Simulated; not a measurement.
Be started on a Ga site in wurtzite GaN, 96 atoms, charge −1

These are results of DFT, PBEsol, PAW, plane waves, not measurements.

Command:

```sh
dft run in.yaml --threads 8 --pin off --max-ram 118750MiB --runs-dir r --events-out ev --progress --plain --backend cuda --devices 0,
```

The input less its lattice and atoms:

```yaml
crystal:
  symmetry: { detect: false }
kpoints:
  mp_grid: { grid: [1, 1, 1], shift: [0.25, 0.25, 0.25] }
hamiltonian:
  xc: pbesol
total_charge: -1
scf:
  occupations: { method: fermi_dirac, width: 0.01 }
relax:
  f_tol: 0.03
  max_steps: 80
  escape_saddle: false
  adjacent_minimum: "off"
output:
  forces: true
  eigenvalues: true
  populations: true
  charged_corrections: { epsilon: 9.5 }
```

Start:

```xyz
96
Lattice="9.5482 0.0000 0.0000 0.0000 11.0254 0.0000 0.0000 0.0000 10.3712" Properties=species:S:1:pos:R:3 pbc="T T T"
Ga    1.5699    0.9269    2.5514
Ga    1.6006    0.8993    7.7600
Ga    9.5393    3.6415    2.6013
Ga    9.5460    3.6607    7.7464
Ga    4.7577    0.9161    2.5879
Ga    4.7932    0.9315    7.7758
Ga    3.1463    3.6977    2.6046
Ga    3.1673    3.6466    7.8068
Ga    1.5896    6.4457    2.5892
Ga    1.6019    6.4337    7.7688
Ga    9.5298    9.2171    2.6083
Ga    9.5177    9.2006    7.7959
Ga    7.9330    0.8864    2.6091
Ga    7.9353    0.9177    7.7836
Ga    6.3742    3.7227    2.6096
Ga    6.3627    3.6384    7.7620
Ga    4.7448    6.4304    2.5816
Ga    4.7741    6.4481    7.8384
Ga    3.1868    9.1651    2.5874
Ga    3.1911    9.1703    7.7389
Ga    7.9959    6.4441    2.5982
Ga    7.9662    6.4051    7.7849
Ga    6.3912    9.1683    2.6212
Ga    6.3647    9.1809    7.7724
Ga    9.5212    1.8225    5.1830
Ga    0.0010    1.8519   10.3240
Ga    3.1851    1.8337    5.1983
Ga    3.1959    1.8550    0.0313
Ga    1.5699    4.5900    5.1716
Ga    1.6075    4.5910    0.0058
Ga    0.0164    7.3558    5.1905
Ga    9.5195    7.3649    0.0036
Ga    6.3739    1.8598    5.2078
Ga    6.3279    1.8493   10.3651
Ga    4.7704    4.5904    0.0197
Ga    3.1543    7.3582    5.2086
Ga    3.1881    7.3609   10.3514
Ga    1.6292   10.1151    5.1924
Ga    1.5980   10.1198   10.3543
Ga    7.9699    4.5967    5.1716
Ga    7.9661    4.6252    0.0149
Ga    6.3669    7.3748    5.2019
Ga    6.3404    7.3455    0.0139
Ga    4.7639   10.0830    5.2241
Ga    4.7435   10.0879   10.3603
Ga    7.9300   10.1222    5.1927
Ga    7.9730   10.1100    0.0459
N     0.0081    1.8311    1.9432
N     9.5331    1.8562    7.1239
N     3.1773    1.8649    1.9386
N     3.1505    1.8270    7.1451
N     1.5904    4.5833    1.9723
N     1.5768    4.5552    7.1222
N     9.5214    7.3783    1.9206
N     0.0083    7.3346    7.1337
N     6.3245    1.8602    1.9561
N     6.3742    1.8334    7.1429
N     4.7743    4.5808    1.9522
N     4.7584    4.5870    7.1953
N     3.1982    7.3068    1.9518
N     3.1359    7.3462    7.1688
N     1.5631   10.1311    1.9497
N     1.5722   10.1411    7.1673
N     7.9539    4.6019    1.9588
N     7.9193    4.5671    7.1212
N     6.3985    7.3317    1.9719
N     6.3989    7.3501    7.1316
N     4.8046   10.1115    1.9698
N     4.7756   10.0866    7.1420
N     7.9740   10.0998    1.9697
N     8.0009   10.0719    7.1610
N     1.6154    0.9081    4.5125
N     1.6111    0.9254    9.7684
N     0.0328    3.6840    4.5934
N     0.0576    3.6929    9.7119
N     4.8006    0.9254    4.5482
N     4.7727    0.9361    9.7313
N     3.1677    3.6637    4.5327
N     3.1701    3.6960    9.7477
N     1.6018    6.4295    4.5048
N     1.6140    6.4453    9.7237
N     9.5475    9.2202    4.5330
N     0.0065    9.1984    9.7042
N     7.9550    0.8647    4.5490
N     7.9592    0.8996    9.7463
N     6.3741    3.6516    4.5368
N     6.3770    3.6724    9.7527
N     4.7549    6.4181    4.5414
N     4.7703    6.4463    9.7353
N     3.2413    9.1612    4.5192
N     3.1401    9.1786    9.6664
N     7.9349    6.4160    4.5296
N     7.9706    6.4445    9.7448
N     6.3671    9.1910    4.5255
N     6.3949    9.2164    9.7365
Be    4.8158    4.6094    5.2079
```

Steps:

```tsv
step	energy less the first (eV)	largest force component (eV/Å)
start	0.000	1.628
1	-1.517	0.711
2	-1.848	0.141
3	-1.853	0.054
4	-1.854	0.006
```

End:

```xyz
96
Lattice="9.5482 0.0000 0.0000 0.0000 11.0254 0.0000 0.0000 0.0000 10.3712" Properties=species:S:1:pos:R:3 pbc="T T T"
Ga    1.5983    0.9268    2.6014
Ga    1.5975    0.9260    7.7769
Ga    9.5478    3.6793    2.6024
Ga    9.5478    3.6801    7.7744
Ga    4.7736    0.9232    2.5969
Ga    4.7736    0.9229    7.7767
Ga    3.2075    3.6919    2.6503
Ga    3.2177    3.6976    7.7308
Ga    1.5938    6.4279    2.5966
Ga    1.5940    6.4275    7.7762
Ga    9.5478    9.1903    2.6004
Ga    9.5478    9.1901    7.7786
Ga    7.9491    0.9270    2.6014
Ga    7.9499    0.9262    7.7770
Ga    6.3397    3.6920    2.6504
Ga    6.3295    3.6976    7.7314
Ga    4.7737    6.3978    2.6497
Ga    4.7737    6.3872    7.7325
Ga    3.1864    9.1769    2.6010
Ga    3.1848    9.1780    7.7774
Ga    7.9535    6.4278    2.5968
Ga    7.9533    6.4273    7.7764
Ga    6.3610    9.1770    2.6011
Ga    6.3626    9.1781    7.7774
Ga    0.0002    1.8436    5.1846
Ga    0.0001    1.8387    0.0037
Ga    3.2079    1.8931    5.1799
Ga    3.1852    1.8530    0.0019
Ga    1.6372    4.5867    5.1786
Ga    1.6015    4.5872    0.0019
Ga    9.5482    7.3463    5.1872
Ga    0.0001    7.3476    0.0025
Ga    6.3403    1.8931    5.1802
Ga    6.3631    1.8530    0.0020
Ga    4.7742    4.5928   10.3658
Ga    3.2164    7.2979    5.1804
Ga    3.1940    7.3393    0.0019
Ga    1.6043   10.1087    5.1870
Ga    1.5951   10.1075    0.0050
Ga    7.9107    4.5866    5.1788
Ga    7.9470    4.5871    0.0020
Ga    6.3321    7.2981    5.1804
Ga    6.3545    7.3393    0.0020
Ga    4.7742   10.1045    5.1864
Ga    4.7743   10.1078    0.0031
Ga    7.9442   10.1091    5.1872
Ga    7.9534   10.1075    0.0052
N     0.0000    1.8360    1.9575
N     0.0000    1.8365    7.1422
N     3.1853    1.8510    1.9588
N     3.1848    1.8374    7.1385
N     1.6002    4.5880    1.9594
N     1.5896    4.5942    7.1383
N     9.5481    7.3524    1.9556
N     9.5481    7.3524    7.1440
N     6.3631    1.8510    1.9589
N     6.3636    1.8375    7.1388
N     4.7741    4.5926    1.9330
N     4.7744    4.5934    7.0162
N     3.1932    7.3406    1.9588
N     3.1821    7.3479    7.1391
N     1.5953   10.1073    1.9601
N     1.5942   10.1077    7.1436
N     7.9479    4.5880    1.9594
N     7.9583    4.5939    7.1384
N     6.3551    7.3408    1.9589
N     6.3665    7.3480    7.1390
N     4.7743   10.1060    1.9562
N     4.7743   10.1053    7.1435
N     7.9529   10.1075    1.9603
N     7.9542   10.1080    7.1437
N     1.6048    0.9300    4.5541
N     1.5934    0.9198    9.7354
N     9.5471    3.6831    4.5540
N     9.5474    3.6756    9.7348
N     4.7733    0.9136    4.5468
N     4.7734    0.9196    9.7355
N     3.2799    3.7357    4.5900
N     3.1864    3.6786    9.7064
N     1.5872    6.4331    4.5458
N     1.5913    6.4305    9.7351
N     9.5474    9.1956    4.5535
N     9.5473    9.1899    9.7358
N     7.9417    0.9305    4.5542
N     7.9532    0.9198    9.7356
N     6.2664    3.7358    4.5903
N     6.3603    3.6784    9.7067
N     4.7735    6.3111    4.5892
N     4.7735    6.4245    9.7069
N     3.1880    9.1661    4.5532
N     3.1829    9.1837    9.7354
N     7.9591    6.4330    4.5460
N     7.9552    6.4303    9.7353
N     6.3589    9.1664    4.5534
N     6.3640    9.1836    9.7354
Be    4.7755    4.5952    5.1920
```

The run converged.

Time: 8.2 s of wall time on one NVIDIA GB300 with 8 processor threads, on a host shared with other runs; peak host memory 2.1 GiB.

**Question.** How much energy did the relaxation gain, and which atom moved most?

**Answer.** 1.85 eV in 4 steps, from a start with small random displacements; atom 59 (N) moved 0.18 Å, the median atom 0.04 Å (drift of the whole cell removed).

The one k point has no symmetry partners, which can distort the end along one axis.
